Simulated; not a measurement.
## Be4Se: competing structures

All numbers below come from DFT PBE, scalar-relativistic, plane waves, PAW. Settings: cutoff 420 eV, Γ-centred meshes spaced at most about 0.3 Å⁻¹, and about 0.25 Å⁻¹ or finer for metals (2π included), Gaussian smearing. No spin polarisation.

Formation energies are uncorrected and refer to the elements' standard structures at the same level.

All energies are static (0 K, no zero-point motion). Only the structures computed here compete, so a lower one can exist. Kohn–Sham gaps at this level usually fall short of measured ones. The reference form of Se is held partly by dispersion forces, which this level lacks.

Invented guesses were relaxed alike, and ends that match in structure were merged. ΔE counts from the first row. Coordination counts Be atoms around Se (those within 1.25 times the shortest such distance or 1.15 times the sum of covalent radii, 1.27 where that leaves under three; a plus sign parts nearer from farther groups; the shortest distance is added where it exceeds 1.18 times the sum of covalent radii). The ends were matched against large subsets of the Crystallography Open Database and the Materials Project, so a missing match doesn't prove that a structure is unreported.

```tsv
#	reached from	type and space group	atoms	Å³/atom	coordination	ΔE (meV/atom)	gap on mesh (eV)	in databases
1	a relaxed cell, shaken at random and relaxed again	C222_1 (No. 20)	10	13.2	Se 6	0	0.00	no match
2	ordered vacancies on the anion sites of cuprite	P-43m (No. 215)	5	12.8	Se 4	119	0.00	no match
3	OsCl4 type (Cmmm)	Cmmm (No. 65)	5	12.4	Se 6	194	0.00	no match
4	random cell	P-4m2 (No. 115)	5	19.2	Se 4	306	0.25	no match
5	random cell	Pm-3m (No. 221)	5	12.5	Se 12+8 from 2.8 Å	457	0.00	no match
6	SO4 type (F-43m)	F-43m (No. 216)	5	25.1	Se 4	639	0.00	no match
7	SiF4 type (I-43m), changed on relaxing	Im-3m (No. 229)	5	13.9	Se 8	720	0.00	no match
8	Mn4N type (Pm-3m)	Pm-3m (No. 221)	5	15.3	Se 6	999	0.00	no match
```

The lowest: Space group C222_1 (No. 20), orthorhombic, a = 5.230 Å, b = 5.251 Å, c = 9.630 Å. Around Be on its first site lie 5 Be at 2.04–2.14 Å and 2 Se at 2.32 Å; Be on its second site has 4 Be at 2.09–2.14 Å, 1 Se at 2.36 Å and 4 Be at 2.58–2.67 Å; Se has 6 Be at 2.32–2.36 Å. Its energy over the elements is +0.28 eV/atom. The separate elements lie lower, so it is unstable against them. An observed structure of this formula, if there is one, may be missing.

```cif
data_structure
_symmetry_space_group_name_H-M 'C222_1'
_symmetry_Int_Tables_number 20
_cell_length_a 5.2296
_cell_length_b 5.2511
_cell_length_c 9.6298
_cell_angle_alpha 90.000
_cell_angle_beta 90.000
_cell_angle_gamma 90.000
_cell_volume 264.44
loop_
_atom_site_label
_atom_site_type_symbol
_atom_site_symmetry_multiplicity
_atom_site_Wyckoff_symbol
_atom_site_fract_x
_atom_site_fract_y
_atom_site_fract_z
_atom_site_occupancy
Be1 Be 8 c 0.25048 0.99976 0.39431 1
Be2 Be 8 c 0.50401 0.75407 0.49521 1
Se1 Se 4 b 0.50000 0.74924 0.25000 1
```

The second: Space group P-43m (No. 215), cubic, a = 4.000 Å. Be is surrounded by 1 Se at 2.14 Å and 3 Be at 2.16 Å; around Se lie 4 Be at 2.14 Å. Counting Be atoms around Se, the first has Se 6 and the second has Se 4. Shaken at random and relaxed again, row 4 falls into row 1, 0.31 eV/atom lower, so it is a saddle point or a shallow minimum. Cells without such a test can be saddle points.

```cif
data_structure
_symmetry_space_group_name_H-M 'P 1'
_symmetry_Int_Tables_number 1
_cell_length_a 3.9999
_cell_length_b 3.9999
_cell_length_c 3.9999
_cell_angle_alpha 90.000
_cell_angle_beta 90.000
_cell_angle_gamma 90.000
_cell_volume 64.00
loop_
_atom_site_label
_atom_site_type_symbol
_atom_site_fract_x
_atom_site_fract_y
_atom_site_fract_z
_atom_site_occupancy
Be1 Be 0.30864 0.30864 0.30864 1
Be2 Be 0.69136 0.69136 0.30864 1
Be3 Be 0.69136 0.30864 0.69136 1
Be4 Be 0.30864 0.69136 0.69136 1
Se1 Se 0.00000 0.00000 0.00000 1
```

Some candidate types were left out of the draw beforehand, so a known form may be missing.
